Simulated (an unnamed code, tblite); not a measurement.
# GaBSb₂ with GFN1-xTB from a Python script

These are simulated results from tblite 0.8.0, not measurements. The cell was built from a prototype and was relaxed with r2SCAN in plane waves (unnamed code). It may be hypothetical. All runs are without spin polarisation.

It is tetragonal, I-42d (No. 122); conventional cell a = 5.728 Å, c = 11.163 Å, 22.89 Å³ an atom. B has 4 Sb at 2.31 Å; Sb has 2 B at 2.31 Å and 2 Ga at 2.63 Å; Ga has 4 Sb at 2.63 Å.

tblite solves periodic systems at the zone centre alone, so the script builds a cluster of 2×2×1 conventional cells (64 atoms), which folds in a coarse mesh of k points.

Input script:

```python
import json
from ase import Atoms
from ase.build import make_supercell
from ase.units import Bohr, GPa, Hartree
from tblite.interface import Calculator

atoms = Atoms(['B', 'Sb', 'B', 'Sb', 'Ga', 'Sb', 'Ga', 'Sb'],
              cell=[[-2.8641198, 2.8641198, 5.58145335], [2.8641198, -2.8641198, 5.58145335], [2.8641198, 2.8641198, -5.58145335]],
              scaled_positions=[[0.0, 0.0, 0.0], [0.375, 0.327407736, 0.452407736], [0.75, 0.25, 0.5], [0.077407736, 0.625, -0.047592264], [0.5, 0.5, 0.0], [0.875, 0.922592264, 0.547592264], [0.25, 0.75, 0.5], [0.672592264, 0.125, 0.047592264]],
              pbc=True)
cluster = make_supercell(atoms, [[0, 2, 2], [2, 0, 2], [1, 1, 0]])
calc = Calculator('GFN1-xTB', cluster.numbers, cluster.positions / Bohr, lattice=cluster.cell[:] / Bohr, periodic=cluster.pbc)
calc.set('temperature', 0.02 / Hartree)
calc.set('max-iter', 150)
res = calc.singlepoint()
levels = res.get('orbital-energies') * Hartree
nv = round(res.get('orbital-occupations').sum() / 2)
cells = len(cluster) // len(atoms)
out = {'energy_per_cell': res.get('energy') * Hartree / cells, 'homo': levels[nv - 1], 'lumo': levels[nv],
       'stress': (-res.get('virial') * Hartree / cluster.get_volume() / GPa).tolist(), 'charges': res.get('charges')[:len(atoms)].tolist(), 'electrons': 2 * nv / cells}
json.dump(out, open('results.json', 'w'))
for key, value in out.items():
    print(key, value)
```

Command: `python run.py`.

What it printed:

```
------------------------------------------------------------
  cycle        total energy    energy error   density error
------------------------------------------------------------
      1     -123.9144123493  -1.2394620E+02   6.4477661E-01
      2     -123.1559545442   7.5845781E-01   3.8045044E-01
      3     -125.9269494610  -2.7709949E+00   2.2276904E-01
      4     -126.1795740668  -2.5262461E-01   2.8757616E-02
      5     -126.1809204869  -1.3464200E-03   5.3345978E-03
      6     -126.1813134958  -3.9300899E-04   3.5112107E-03
      7     -126.1816800688  -3.6657298E-04   1.8244506E-03
      8     -126.1817192687  -3.9199896E-05   1.3489981E-03
      9     -126.1817602884  -4.1019695E-05   2.9570297E-04
     10     -126.1817661333  -5.8448357E-06   1.6744409E-04
     11     -126.1817666809  -5.4766453E-07   6.0896134E-05
     12     -126.1817668003  -1.1933217E-07   2.5385960E-05
     13     -126.1817668126  -1.2348508E-08   1.4149952E-05
------------------------------------------------------------

energy_per_cell -429.19759574679915
homo -6.524949921506694
lumo -6.524949437732436
stress [[-1.0984099047124949, -1.3005627619490477e-06, -3.7821404252431884e-06], [-1.3005627620644972e-06, -1.098411620974749, -2.958144587061827e-06], [-3.7821404252483515e-06, -2.958144586196518e-06, -1.3068683262617844]]
charges [-0.2810810755068376, 0.20688026895406333, -0.28108939387344534, 0.2068743435733712, -0.13267205465535137, 0.20690728579130765, -0.13265551733873704, 0.20689770951955103]
electrons 32.0
```

The cycle table is in hartree for the whole cluster, and the lines after it are in eV (the energy for one cell). The printed stress is in GPa and positive in compression, and the pressure is its mean diagonal.

GFN1-xTB gives no gap at the points read. On the same cell, plane-wave PBE (unnamed code, 6×6×6 k points and the special points) gives a gap of 0.39 eV and r2SCAN a gap of 0.56 eV; on shared hosts these took about 39 and 77 core-seconds on the 8-atom cell. Spin-orbit coupling, left out in all these runs, can cut or reorder the gap by tenths of an eV, up to about 1 eV with Pb or Bi.

The same script was run on cells scaled at fixed shape and fractional coordinates:

```csv
volume (Å³/atom),energy (meV/atom),"pressure (GPa, positive in compression)",gap (eV)
20.15,85.3,13.10,0.17
21.52,12.8,4.48,0.04
22.89,0.0,-1.17,0.00
24.27,28.3,-5.19,0.00
25.64,85.7,-8.04,0.00
```

A Birch-Murnaghan fit puts the minimum at 22.56 Å³/atom, 1.4 % below the given cell, with a bulk modulus of 85.6 GPa at fixed shape.

xTB was fitted mostly to molecules, and a small cluster samples few k points, so gaps, pressures and kinks along a curve can be far from a solid's.

Spin-orbit coupling is left out, which matters wherever the heavy atoms make up the band edges.
